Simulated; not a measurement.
# What DFT gives for MoIr

```yaml
crystal:
  lattice:
    - [4.47318, 0.00000, 0.00000]
    - [0.00000, 2.77313, 0.00000]
    - [0.00000, 0.00000, 4.83389]
  atoms:
    - { symbol: Ir, position: [0.25000, 0.50000, 0.66700] }
    - { symbol: Ir, position: [0.75000, 0.50000, 0.33300] }
    - { symbol: Mo, position: [0.25000, 0.00000, 0.16700] }
    - { symbol: Mo, position: [0.75000, 0.00000, 0.83300] }
```

Level: r2SCAN, spin-orbit coupling; 500 eV; 5×8×5 Γ-centred mesh; fermi-dirac occupations (width 0.1 eV); the program, fixed geometry.

The state carries no moments; the state need not be the lowest.

**Electronic structure.** It is a metal, with about 2.4 states/eV a cell as the mean within 0.25 eV of the Fermi level, mostly Mo d (55 %) and Ir d (33 %).
**Stress.** The pressure is -5.7 GPa (compression positive), so with the atoms held at these fractions the cell would first shrink. The principal stresses -7.9, -5.3, -4.1 GPa differ, so its shape would change too.
**Forces.** The largest is on Ir1 (and as large on other atoms): 0.70 eV/Å, components (0.00, 0.00, 0.70). It makes 73° with the line to a nearest neighbour, Mo4 at 2.75 Å.
**Formation energy.** -0.33 eV an atom against the elements' usual phases (free molecules for gases, crystals otherwise, with no correction for O₂ or N₂), so it is bound against them; other compounds may still compete. Relaxing would lower it.
**Charges.** Bader charges in e: Mo +0.85, Ir -0.85. In the mean Mo gives up most and Ir takes most.

Origin: a known structure type with other elements, at an estimated volume, so it need not be a known compound.

Cost: the run behind this (4 atoms in its input) took 4.8 min (wall time) on 2 threads (processor not recorded). The program was a development build.
